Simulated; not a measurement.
Level of theory: DFT PBE, scalar-relativistic, plane waves, PAW. All cells share a 420 eV cutoff and Γ-centred k meshes spaced about 0.3 Å⁻¹ or finer (0.25 for metals, 2π included). No spin polarisation.

Temperature and zero-point effects are left out.

Two relaxed structures of Zn₂Pb₃:

A. Space group P-3m1 (No. 164), trigonal, a = 4.925 Å, c = 6.557 Å. Zn has 7 Pb at 3.00–3.11 Å, 1 Pb at 3.44 Å and 3 Zn at 3.77 Å; Pb on a site of symmetry -3m is surrounded by 6 Zn at 3.10 Å and 6 Pb at 3.60 Å; around Pb on a site of symmetry 3m lie 4 Zn at 3.00–3.11 Å, 1 Zn at 3.44 Å and 6 Pb at 3.56–3.60 Å.

B. Space group P-4m2 (No. 115), tetragonal, a = 4.112 Å, c = 8.109 Å. Zn has 7 Pb at 2.92–3.05 Å; around Pb on a site of symmetry 2mm lie 5 Zn at 3.04–3.05 Å; around Pb on a site of symmetry -4m2 lie 4 Zn at 2.92 Å.

Question: Which would you expect to be lower, and how large is the difference?

Answer: A is lower, by 15 meV/atom. A has space group P-3m1 (No. 164), 27.5 Å³/atom and no gap on its mesh; B has space group P-4m2 (No. 115), 27.4 Å³/atom and no gap. Counting all near atoms (those within 1.25 times the shortest distance at each site; a plus sign parts nearer from farther groups; a slash parts the counts of unlike sites), A has Zn 7+1, Pb 4+7/6+6 and B has Zn 7, Pb 4+4/5+6. Even the lower one lies +0.14 eV/atom against the reference forms of the elements (uncorrected), so neither is stable at this level. Both come from trial cells of a structure search.

For metals, differences of a few meV/atom aren't resolved. Spin–orbit coupling, which can matter for Pb, is left out. With atoms moved at random, A ended within 5 meV/atom of its own energy, in a cell of lower symmetry. Other cells relaxed within their symmetry can be saddle points.

Wall times, where recorded: PBE cell relaxation (2 runs, 5 atoms), 37 s to 2.5 min each on one thread; PBE phonon run, 3.1 min on 3 threads. They ran on Intel Xeon Platinum 8375C (Ice Lake). Launch command of the longest: `dft run input.yaml --threads 3 --pin off --max-ram 7680MiB --backend cpu --events-out ev --progress --plain --runs-dir out`. Each time covers all that its run computed. The hosts were shared with other jobs. The program was a development build.
